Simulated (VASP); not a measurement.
A VASP 6.6.1 single-point calculation on BaF$_{2}$

INCAR

```
ENCUT = 520
EDIFF = 1E-7
NELECT = 23.98
ISIF = 2
SIGMA = 0.02
GGA = PE
LWAVE = .FALSE.
ISMEAR = -1
IBRION = -1
NSW = 0
LASPH = .TRUE.
LREAL = .FALSE.
NELM = 120
PREC = Accurate
LCHARG = .FALSE.
NBANDS = 19
```

KPOINTS

```
KPOINTS created by Atomic Simulation Environment
0
Gamma
8 8 8
0 0 0
```

POSCAR

```
Ba F
 1.0000000000000000
    -0.0000000000000000    3.0971637718237388    3.0971637718237388
     3.0971637718237388   -0.0000000000000000    3.0971637718237388
     3.0971637718237388    3.0971637718237388   -0.0000000000000000
 Ba  F
   1   2
Cartesian
  0.0000000000000000 -0.0000000000000000 -0.0000000000000000
  1.5485818859118694  1.5485818859118694  1.5485818859118694
  4.6457456577356080  4.6457456577356080  4.6457456577356080
```

The recommended PBE PAW datasets give the neutral cell 24 valence electrons.

Command

```
mpirun -np 1 vasp_std
```

Problem. Predict the outcome of this run.

Solution. It converged. Results: pressure 2.3 GPa.

OSZICAR

```
N       E                     dE             d eps       ncg     rms          rms(c)
DAV:   1     0.147543643154E+03    0.14754E+03   -0.12514E+04  1102   0.113E+03
DAV:   2    -0.111148287570E+02   -0.15866E+03   -0.15401E+03  1346   0.261E+02
DAV:   3    -0.186511080650E+02   -0.75363E+01   -0.75040E+01  1406   0.582E+01
DAV:   4    -0.187739345554E+02   -0.12283E+00   -0.12267E+00  1314   0.718E+00
DAV:   5    -0.187769703401E+02   -0.30358E-02   -0.30356E-02  1345   0.907E-01    0.849E+00
DAV:   6    -0.170431163981E+02    0.17339E+01   -0.73300E+00  1153   0.210E+01    0.420E+00
DAV:   7    -0.170382909738E+02    0.48254E-02   -0.27180E-01  1209   0.398E+00    0.219E+00
DAV:   8    -0.170568062632E+02   -0.18515E-01   -0.61461E-02  1125   0.262E+00    0.303E-01
DAV:   9    -0.170628432835E+02   -0.60370E-02   -0.11132E-02  1208   0.738E-01    0.136E-01
DAV:  10    -0.170657586018E+02   -0.29153E-02   -0.30972E-03  1156   0.365E-01    0.380E-02
DAV:  11    -0.170657518112E+02    0.67906E-05   -0.19518E-04  1285   0.109E-01    0.214E-02
DAV:  12    -0.170657695524E+02   -0.17741E-04   -0.51713E-05  1156   0.497E-02    0.305E-03
DAV:  13    -0.170657699827E+02   -0.43035E-06   -0.59391E-07  1259   0.625E-03    0.158E-03
DAV:  14    -0.170657705602E+02   -0.57752E-06   -0.26153E-07  1168   0.385E-03    0.316E-04
DAV:  15    -0.170657705796E+02   -0.19334E-07   -0.16585E-08   971   0.956E-04
   1 F= -.17065771E+02 E0= -.17064878E+02  d E =-.178420E-02
```

The cell is charged and sits in a uniform background.

On sound settings PBE gives a gap of 6.77 eV on its mesh and a pressure of 2.5 GPa for the intended cell.

Timing: the VASP run behind this (3 atoms in its input) took 28 s (wall time) on one MPI rank of Intel Xeon Platinum 8488C. The host was shared, so the time is rough.
